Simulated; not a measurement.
# MnRh (P1): convergence with ecutrho ratio

Aim: find how far ecutrho ratio must go before the results for MnRh settle, at PBEsol. This setting moves, with any that are tied to it; all else stays.

Program: an electronic-structure code. These are calculated values, not measurements. Logs are shortened: lines on timing, memory, paths and dates and some standing lists are left out, and cuts for length are marked.

### 1 The cell of the first run

The typed cell holds 2 atoms: a = 3.185 Å, b = 3.185 Å, c = 3.185 Å, α = 60.00°, β = 60.00°, γ = 60.00°.

The cell was built by a generator and needn't be a form met in nature.

The cell isn't the ideal one: atoms moved at random, drawn with an rms of 0.05 Å.

### 2 With ecutrho ratio 4

The input, input.yaml:

```yaml
crystal:
  lattice:
    - [0.0, 2.25207231, 2.25207231]
    - [2.25207231, 0.0, 2.25207231]
    - [2.25207231, 2.25207231, 0.0]
  atoms:
    - { symbol: Mn, position: [0.001969, 0.006522, -0.010822], spin: 4.0 }
    - { symbol: Rh, position: [0.778297, 0.738011, 0.740239], spin: 0.6 }
hamiltonian:
  xc: pbesol
  pseudopotentials: { kind: paw }
magnetization:
  spin_polarized: true
kpoints:
  mp_grid: { grid: [7, 7, 7] }
scf:
  occupations: { method: cold, width: 0.1 }
output:
  forces: true
  stress: true
  eigenvalues: true
basis:
  ecutrho_ratio: 4
```

Potentials or basis: built-in PAW.

On the command line:

```console
$ dft run input.yaml --threads 2 --pin off --max-ram 5632MiB --backend cpu --events-out ev --progress --plain --runs-dir out
```

Wall time 15 s (2 threads of Arm Neoverse V2, shared host); peak memory 0.46 GiB.

Results:

```
Free energy            : -10201.0497 eV
Pressure               : 164.4 GPa
Largest force          : 1.942 eV/Å
Band gap on the k mesh : none (metal or under the smearing width)
Net moment             : 0.00 μB per cell
Absolute moment        : 0.00 μB per cell
```

### 3 With ecutrho ratio 5

Changes to input.yaml since step 2:

```diff
@@ -22,2 +22,2 @@
 basis:
-  ecutrho_ratio: 4
+  ecutrho_ratio: 5
```

Potentials or basis: built-in PAW.

On the command line:

```console
$ dft run input.yaml --threads 2 --pin off --max-ram 5632MiB --backend cpu --events-out ev --progress --plain --runs-dir out
```

Run time: 16 s. Hardware: 2 threads of Arm Neoverse V2, shared host; peak memory 0.47 GiB.

What came out:

```yaml
Free_energy: -10201.0497 eV
Pressure: 164.4 GPa
Largest_force: 1.942 eV/Å
Band_gap_on_the_k_mesh: none (metal or under the smearing width)
Net_moment: 0.00 μB per cell
Absolute_moment: 0.00 μB per cell
```

### 4 With ecutrho ratio 6

Changes to input.yaml since step 3:

```diff
@@ -22,2 +22,2 @@
 basis:
-  ecutrho_ratio: 5
+  ecutrho_ratio: 6
```

On the command line:

```console
$ dft run input.yaml --threads 2 --pin off --max-ram 5632MiB --backend cpu --events-out ev --progress --plain --runs-dir out
```

Run time: 16 s. Hardware: 2 threads of Arm Neoverse V2, shared host; peak memory 0.47 GiB.

Results:

```
Free energy            : -10201.0497 eV
Pressure               : 164.4 GPa
Largest force          : 1.942 eV/Å
Band gap on the k mesh : none (metal or under the smearing width)
Net moment             : 0.00 μB per cell
Absolute moment        : 0.00 μB per cell
```

### 5 With ecutrho ratio 8

Changes to input.yaml since step 4:

```diff
@@ -22,2 +22,2 @@
 basis:
-  ecutrho_ratio: 6
+  ecutrho_ratio: 8
```

On the command line:

```console
$ dft run input.yaml --threads 2 --pin off --max-ram 5632MiB --backend cpu --events-out ev --progress --plain --runs-dir out
```

It took 15 s on 2 threads of Arm Neoverse V2, shared host; peak memory 0.49 GiB.

It converged, with:

```
Free energy            : -10201.0497 eV
Pressure               : 164.4 GPa
Largest force          : 1.942 eV/Å
Band gap on the k mesh : none (metal or under the smearing width)
Net moment             : 0.00 μB per cell
Absolute moment        : 0.00 μB per cell
```

### 6 With ecutrho ratio 10

Changes to input.yaml since step 5:

```diff
@@ -22,2 +22,2 @@
 basis:
-  ecutrho_ratio: 8
+  ecutrho_ratio: 10
```

Potentials or basis: built-in PAW.

On the command line:

```console
$ dft run input.yaml --threads 2 --pin off --max-ram 5632MiB --backend cpu --events-out ev --progress --plain --runs-dir out
```

Wall time 16 s (2 threads of Arm Neoverse V2, shared host); peak memory 0.51 GiB.

It converged, with:

```yaml
Free_energy: -10201.0497 eV
Pressure: 164.4 GPa
Largest_force: 1.942 eV/Å
Band_gap_on_the_k_mesh: none (metal or under the smearing width)
Net_moment: 0.00 μB per cell
Absolute_moment: 0.00 μB per cell
```

### 7 With ecutrho ratio 12

Changes to input.yaml since step 6:

```diff
@@ -22,2 +22,2 @@
 basis:
-  ecutrho_ratio: 10
+  ecutrho_ratio: 12
```

Potentials or basis: built-in PAW.

On the command line:

```console
$ dft run input.yaml --threads 2 --pin off --max-ram 5632MiB --backend cpu --events-out ev --progress --plain --runs-dir out
```

Log:

```text
Warning: RAYON_NUM_THREADS=2 ignored (pool sized by the plan → 2); use --threads N
Engine: dft, aarch64-unknown-linux-gnu
Pseudopotentials: kind: paw
Pseudopotential: Mn, paw, valence charge 15, recommended cutoff 420 eV (normal), Mn.paw
Pseudopotential: Rh, paw, valence charge 17, recommended cutoff 420 eV (normal), Rh.paw
Functional definition: PBEsol
  exchange = pbesol_x
  correlation = pbesol_c
Crystal: 2 atoms, lattice volume = 22.844 Å³
Basis set: ecut = 420 eV, 459 PW (Γ), exchange–correlation on 80×80×80 points (8 copies of the dense FFT grid, shifted against one another)
Bands: 23, of which v1, the nominal top of the filled ones, is band 16 counted from 1 (15 counted from 0)
Symmetry: 1 space group operations
Space group: P1 (ITA 1), of the structure as read, at distance tolerance 2.8e-5 Å
Magnetic group: BNS 1.1 (UNI 1), of the structure as read, at distance tolerance 2.8e-5 Å
k-points: 172 of 343 (time reversal used)
Non-local potential: Mn, projectors of the file, l = 0: 3, l = 1: 2, l = 2: 3, l = 3: 1
Non-local potential: Rh, projectors of the file, l = 0: 3, l = 1: 2, l = 2: 2, l = 3: 1
PAW form: soft (Blöchl's): semilocal exchange-correlation on the pseudo side does not see the compensation charge
PAW frozen core: Mn, regenerated for the run's functional, and the local potential with it (the file was generated under x = pbe(κ = 0.804, μ = 0.2195149727645171), c = pbe(β = 0.06672455060314922))
PAW frozen core: Rh, regenerated for the run's functional, and the local potential with it (the file was generated under x = pbe(κ = 0.804, μ = 0.2195149727645171), c = pbe(β = 0.06672455060314922))
PAW one-centre angular grid: Mn, 590 points (default); XC on 64 Gauss nodes
PAW one-centre angular grid: Rh, 590 points (default); XC on 64 Gauss nodes
Initial density: superposition of atomic densities (chi_scale 0.1, normalization cell)
Starting moments: Σ|m| = 4.6 μB on 2 of 2 sites
Initial wavefunctions: pseudopotential atomic-orbital guess
Functional: x = pbesol(κ = 0.804, μ = 0.12345679012345678), c = pbesol(β = 0.046)
SCF iter   1: F=—  HF=-10197.247792 eV  |F-HF|=—  |Δ(HF+E_count)|=         —  Δρ=2.26e-1 (↑2.26e-1 ↓1.60e-1)  dr2=1.77e0  dr2_m=7.37e0  M=1.502 μB ∫|m|=1.564 μB  β_m=0.30  ethr=3.10e-3  ⟨swp⟩=5.6  Hψ=33973  notcnv=0
Mixer restart at iter 1: flushing history
preconditioner: auto → Kerker (q_TF=auto, 2.886 Å⁻¹)  [metal: Δε(μ)=0.001 eV  Ē_g=10.701 eV  σ=0.100 eV  W_gap=0.00  n_scr=14 (ndim 8)  ℏωp=31.1 eV  f_vac=0.000  D(μ)=2.46/eV (n_scr^D=26)]
[... 18 lines left out ...]
SCF 1 converged in 16 iterations: F = -10201.049695 eV  dr2 = 1.91e-11
WARN: the starting moments were not kept: the SCF closed with an absolute magnetisation of 2.1e-6 μB, where they sum to 4.6 μB in size (2 sites). That is at most 0.1 of that sum. Measured as dr2_m measures the in/out step, that magnetisation stands 5.4e-12 eV from none, at or under the dr2_threshold of 1.0e-7 eV: it is no larger than a step whose dr2_m would equal this threshold. The system may hold no moment; this SCF shows only that its start led to no more than that. To try another start: raise the starting moments (crystal.atoms[].spin, magnetization.per_species, magnetization.initial_magnetization, or on a non-collinear deck that types none of these the spinor_matrix: blocks that start its atoms; where the total moment is fixed, keep their sum and leave initial_magnetization as it is; typed ones take the place of any that the run laid by itself, positive ones on a crystal's lanthanoids without a Hubbard term where scf.initial_density.shell_occupations: [] is typed) or, if the notice of its spin-set hold's release reads "site moments contracting" or "site moments show no strong build", lengthen the hold (scf.mixing.spin_hold: { on: { confirm: 4 } }). Each may lead to a state that holds a moment. A second SCF, from the converged charge density, with the starting moments and any scf.initial_density.shell_occupations laid on it anew, would have followed, and was not run: the deck does not ask for one (magnetization.retry_lost_moments is false, the default). To let it run, set magnetization.retry_lost_moments: true and run the deck again, where that key's refused combinations let it; where memory then withholds it, that run's warning says so.
this state was not tested for a lower state beside it, because cold or Methfessel-Paxton smearing, or corrected tetrahedra, fill the levels in a way that the test cannot read (fill_not_monotonic; see scf.lower_state_search)
SCF converged after 16 iterations
Magnetization: -0.0000 μB (16.0000 up, 16.0000 down)
Absolute magnetization: 0.0000 μB (∫|ρ↑−ρ↓|, with the PAW one-centre terms)
Spin contamination: 0.0000 ħ² per cell (⟨S²⟩ above its minimum at these occupations)
Per-site moments (μB) at R_I (Å): [(-1.6571191134939618e-6, 0.7850257533992668), (1.5523295152833341e-9, 0.7850257533992668)]
Free energy (F): -10201.049695 eV
Harris-Foulkes:  -10201.049695 eV  (|F-HF|=1.27e-11)
Internal energy: -10201.053408 eV  (E = F + TS)
E sigma→0 (E₀):  -10201.050932 eV
Entropy (-TS):   0.003713 eV (1.856 meV/atom)
Fermi energy:    23.711475 eV
Step filling:    the computed levels leave a gap of 0.0000 eV = 0.0 smearing widths at the electron count; against every level under it full and every level over it empty, smearing changes F+E_penalty+E_count by +1.478 meV and its σ→0 estimate by +0.240 meV
--- Per-component energies (eV) ---
  E_band       = -203.706339
  E_kinetic    = 911.284071
  E_local      = -3613.667576  (includes V_loc(G=0)·N_el)
  E_nonlocal   = 612.819030
  E_hartree    = 1449.772184
  E_xc         = -341.982021
  E_vxc        = -434.452344  (∫ρ·V_xc dr)
  E_paw        = -4800.724412  (= ΣΔE_a)
  E_vpaw       = -579.233718  (= ΣTr[D̂ρ^β])
  E_aug_tail   = -0.000026  (compensation charges beyond the density's cutoff)
  E_ewald      = -4419.000508
  E_core_change = 0.445850  (= ΣΔE_core)
  E_smearing   = 0.003713  (= −TS)
  E_closure    = -0.000000  (closes the sum)
  Σ components = -10201.049695   (vs F -10201.049695, Δ=0.00e0)
--- Forces (eV/Å), atoms counted from 1 ---
  atom   1  Mn    -0.98560142     1.66613683     0.15899086
  atom   2  Rh     0.98560409    -1.66613332    -0.15898976
  max |Σ_I F_I| component: 3.51e-6 eV/Å
--- Stress (GPa, compression-positive) ---
      164.671988       6.671564      23.019047
        6.671563     163.053101     -14.806888
       23.019047     -14.806888     165.483573
  P = ⅓ Tr σ = 164.4029 GPa (1644.029 kbar)
--- Band table (eV; the first three rows and the last of 344) ---
  k-point 0 ↑: bands = ["-56.8276", "-54.7560", "-25.8588", "-25.4932", "-24.9419", "-23.5459", "-23.2982", "-23.1467", "15.3328", "17.4317", "17.4876", "18.4211", "18.6318", "18.7402", "23.1134", "23.2478", "23.5742", "26.3907", "26.4457", "38.7466", "38.7985", "39.0107", "39.2924"]
  k-point 1 ↑: bands = ["-56.7760", "-54.8140", "-25.9047", "-25.4957", "-25.0102", "-23.4931", "-23.2753", "-23.0896", "15.8652", "17.2438", "17.2953", "18.5484", "18.8762", "19.0093", "22.8030", "23.1194", "23.4560", "26.3712", "26.4231", "36.2207", "39.0846", "39.2360", "39.4368"]
  k-point 2 ↑: bands = ["-56.6472", "-54.9570", "-26.0050", "-25.4898", "-25.1633", "-23.3795", "-23.2277", "-22.9659", "16.8464", "17.1707", "17.3011", "19.0023", "19.0436", "19.1497", "21.9394", "23.4841", "23.5098", "26.2321", "26.2569", "32.7875", "36.9043", "39.2235", "39.2911"]
  k-point 171 ↓: bands = ["-56.5396", "-55.0699", "-26.0857", "-25.7591", "-25.0372", "-23.5322", "-22.9903", "-22.8297", "16.9004", "17.3965", "17.5863", "19.0018", "19.3564", "20.9038", "22.6881", "23.5104", "24.1582", "25.4363", "25.9427", "27.9857", "35.0190", "36.8816", "37.4599"]
```

It took 16 s on 2 threads of Arm Neoverse V2, shared host; peak memory 0.53 GiB.

What came out:

| Quantity | Value |
| --- | --- |
| Free energy | -10201.0497 eV |
| Pressure | 164.4 GPa |
| Largest force | 1.942 eV/Å |
| Band gap on the k mesh | none (metal or under the smearing width) |
| Net moment | 0.00 μB per cell |
| Absolute moment | 0.00 μB per cell |

### 8 Result

```tsv
ecutrho ratio	energy less the tightest run, at zero smearing (meV/atom)	SCF cycles	CPU time (s)	peak memory (GiB)
4	-0.02	16	30	0.46
5	-0.01	16	30	0.47
6	0.00	16	31	0.47
8	0.00	16	30	0.49
10	0.00	16	30	0.51
12	0.00	16	31	0.53
```

Against the tightest run, the energy stays within 1 meV/atom from 4 on. The tightest run that finished is the yardstick and may itself not be fully converged.

Caveats: the starting moments collapsed, and a magnetic state may lie lower; the PAW data sets come from PBE, with cores solved anew for the run's functional, which leaves a small shift of forces and pressure; the starting moments weren't kept.
